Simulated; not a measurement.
**CsCl-type EuP**

Method: PBE, scalar-relativistic; collinear spin; PAW, 420 eV, Γ-centred 4×7×7 mesh, 0.05 eV Gaussian smearing; PAW files: the program's generated set soft_2.

```yaml
crystal:
  lattice:
    - [7.14043, 0.00000, 0.00000]
    - [0.00000, 3.57022, 0.00000]
    - [0.00000, 0.00000, 3.57022]
  atoms:
    - { symbol: Eu, position: [0.00000, 0.00000, 0.00000] }
    - { symbol: P, position: [0.25000, 0.50000, 0.50000] }
    - { symbol: Eu, position: [0.50000, 0.00000, 0.00000] }
    - { symbol: P, position: [0.75000, 0.50000, 0.50000] }
```

This is a trial structure: such lanthanide and actinide compounds mostly take the rock-salt structure.

Starting moments: Eu 7.2 μB on each such atom, all parallel.

The run ends ferromagnetic, with site spin moments Eu 6.57; P -0.26 μB.

The cell above (space group Pm-3m at a tolerance of 0.05 Å) comes from a relaxation within its symmetry on a finer mesh. All atoms were then moved at random (spread 0.10 Å) and the cell was relaxed without symmetry.

Is the structure a local minimum under this test?

It doesn't stay. The energy falls by 5.8 meV/atom and the symmetry goes from Pm-3m to Cmcm (No. 63, tolerance 0.05 Å), with a volume change of -0.7 %. It stays metallic.

The relaxed cell:

```cif
data_structure
_symmetry_space_group_name_H-M 'P 1'
_symmetry_Int_Tables_number 1
_cell_length_a 6.6773
_cell_length_b 3.6792
_cell_length_c 3.6782
_cell_angle_alpha 90.078
_cell_angle_beta 90.008
_cell_angle_gamma 89.973
_cell_volume 90.36
loop_
_atom_site_label
_atom_site_type_symbol
_atom_site_fract_x
_atom_site_fract_y
_atom_site_fract_z
_atom_site_occupancy
Eu1 Eu 0.00171 0.00101 0.00617 1
P1 P 0.25152 0.50902 0.50035 1
Eu2 Eu 0.50100 0.01602 0.99515 1
P2 P 0.75118 0.50872 0.50046 1
```

Conventional cell at that tolerance: a = 5.20 Å, b = 5.21 Å, c = 6.68 Å, α = 90.00°, β = 90.00°, γ = 90.00°.

| step (a selection, trial steps included) | E − E(end) (meV/atom) |
| --- | --- |
| 1 | 17.6 |
| 2 | 8.4 |
| 3 | 5.7 |
| 4 | 5.5 |
| 5 | 5.2 |
| 6 | 4.6 |
| 7 | 2.4 |
| 8 | 2.3 |
| 9 | 0.2 |
| 10 | 0.0 |
| 11 | 0.0 |

Without a U the 4f levels of Eu lie too near the Fermi level, so their share of the states there, and what hangs on it, is overstated. For elements this heavy, spin–orbit coupling would shift levels and gaps; it isn't included here. Site moments are of spin, integrated over atomic spheres. For an f⁶ shell, the formal count of Eu here, Hund's rules give L = S = 3 and J = 0, a non-magnetic ion. Spin-polarised DFT, with or without U, favours a large spin moment instead, a known failure, so moments and magnetic energies here aren't predictions. No antiparallel order was tried. The k-mesh is coarse, so small energy differences aren't converged.

Wall time of the runs with 4 atoms in the input, where recorded: PBE single point, 8.8 s; PBE cell relaxation, 7.5 min. They ran on 2 threads of Arm Neoverse V2. Launch command: `dft run input.yaml --threads 2 --pin off --max-ram 2662MiB --backend cpu --events-out ev --progress --plain --runs-dir out`. This isn't a like-for-like benchmark. The hosts were shared, so the times are rough. The program was a development build.
